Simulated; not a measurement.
An input:

```yaml
crystal:
  lattice:
    - [0.0, 3.4318596051, 3.4318596051]
    - [3.4318596051, 0.0, 3.4318596051]
    - [3.4318596051, 3.4318596051, 0.0]
  atoms:
    - { symbol: Mg, position: [0.125, 0.125, 0.125] }
    - { symbol: Mg, position: [0.875, 0.875, 0.875] }
hamiltonian:
  xc: pbesol
  pseudopotentials:
    kind: paw
    paw:
      Mg: "pseudopotentials/Mg.paw"
basis:
  ecutwfc: 420
  fft_grid_basis: typed
kpoints:
  mp_grid: { grid: [9, 9, 9], shift: [0, 0, 0] }
magnetization:
  spin_polarized: false
scf:
  occupations: { method: fermi_dirac, width: 0.1 }
  lower_state_search: "off"
output:
  stress: true
```

and its output:

```
Warning: the record states the generating functional pbe (its physics header spells it `PBE`), which answers neither for hamiltonian.xc's functional nor for the pbesol family's — results may be inconsistent (PPs are generated against a specific XC)
Engine: dft, aarch64-unknown-linux-gnu
Pseudopotentials: kind: paw
Pseudopotential: Mg, paw, valence charge 10, recommended cutoff 420 eV (normal) 
Functional definition: PBEsol
  exchange = pbesol_x
  correlation = pbesol_c
Crystal: 2 atoms, lattice volume = 80.839 Å³
Basis set: ecut = 420 eV, 1591 PW (Γ)
Bands: 14, of which v1, the nominal top of the filled ones, is band 10 counted from 1 (9 counted from 0)
Symmetry: 48 space group operations
Space group: Fd-3m (ITA 227), of the structure as read, at distance tolerance 4.3e-5 Å
k-points: 35 of 729
Non-local potential: Mg, projectors of the file, l = 0: 3, l = 1: 2, l = 2: 1
PAW form: soft (Blöchl's): semilocal exchange-correlation on the pseudo side does not see the compensation charge
PAW frozen core: Mg, regenerated for the run's functional, and the local potential with it (the file was generated under x = pbe(κ = 0.804, μ = 0.2195149727645171), c = pbe(β = 0.06672455060314922))
PAW one-centre angular grid: Mg, 110 points (default); XC on 64 Gauss nodes
Initial density: superposition of atomic densities (neutral atoms: chi_scale 0, normalization atom), corrected by the library's trained network
Initial wavefunctions: pseudopotential atomic-orbital guess
Functional: x = pbesol(κ = 0.804, μ = 0.12345679012345678), c = pbesol(β = 0.046)
SCF iter   1: F=—  HF=-3822.471141 eV  |F-HF|=—  |Δ(HF+E_count)|=         —  Δρ=1.73e-3  dr2=3.80e-3  ethr=1.77e-3  ⟨swp⟩=5.5  Hψ=2609  notcnv=0
SCF iter   2: F=—  HF=-3822.469761 eV  |F-HF|=—  |Δ(HF+E_count)|=   1.38e-3  Δρ=9.33e-4  dr2=1.70e-3  ethr=1.90e-5  ⟨swp⟩=1.5  Hψ=819  notcnv=0
SCF iter   3: F=—  HF=-3822.469513 eV  |F-HF|=—  |Δ(HF+E_count)|=   2.48e-4  Δρ=3.90e-4  dr2=4.10e-4  ethr=8.49e-6  ⟨swp⟩=1.2  Hψ=509  notcnv=0
SCF iter   4: F=—  HF=-3822.469411 eV  |F-HF|=—  |Δ(HF+E_count)|=   1.02e-4  Δρ=1.13e-4  dr2=9.24e-6  ethr=2.05e-6  ⟨swp⟩=2.0  Hψ=555  notcnv=0
SCF iter   5: F=—  HF=-3822.469427 eV  |F-HF|=—  |Δ(HF+E_count)|=   1.67e-5  Δρ=3.80e-5  dr2=2.74e-6  ethr=4.62e-8  ⟨swp⟩=2.8  Hψ=828  notcnv=0
SCF iter   6: F=-3822.469427 eV  HF=-3822.469427 eV  |F-HF|=1.79e-8  |Δ(HF+E_count)|=   7.41e-9  Δρ=4.18e-6  dr2=3.21e-8  ethr=5.00e-10  ⟨swp⟩=3.0  Hψ=1892  notcnv=0
SCF 1 converged in 6 iterations: F = -3822.469427 eV  dr2 = 3.21e-8
SCF converged after 6 iterations
Free energy (F): -3822.469427 eV
Harris-Foulkes:  -3822.469427 eV  (|F-HF|=1.79e-8)
Internal energy: -3822.429019 eV  (E = F + TS)
E sigma→0 (E₀):  -3822.449223 eV
Entropy (-TS):   -0.040408 eV (-20.204 meV/atom)
Fermi energy:    1.750952 eV
--- Per-component energies (eV) ---
  E_band       = -793.611535
  E_kinetic    = 146.709168
  E_local      = -3823.441781  (includes V_loc(G=0)·N_el)
  E_nonlocal   = 194.306953
  E_hartree    = 1407.069761
  E_xc         = -53.415260
  E_vxc        = -69.242273  (∫ρ·V_xc dr)
  E_paw        = -563.659684  (= ΣΔE_a)
  E_vpaw       = -56.086409  (= ΣTr[D̂ρ^β])
  E_aug_tail   = -0.000003  (compensation charges beyond the density's cutoff)
  E_ewald      = -1130.115900
  E_core_change = 0.117725  (= ΣΔE_core)
  E_smearing   = -0.040408  (= −TS)
  E_closure    = 0.000000  (closes the sum)
  Σ components = -3822.469427   (vs F -3822.469427, Δ=0.00e0)
--- Stress (GPa, compression-positive) ---
       -0.414078      -0.000000      -0.000000
        0.000000      -0.414078       0.000000
        0.000000       0.000000      -0.414078
  P = ⅓ Tr σ = -0.4141 GPa (-4.141 kbar)
```

Run time: the PBEsol equation of state behind this (2 atoms in its input) needed 1.2 s of wall time on 2 threads (processor not recorded). The program was a development build.
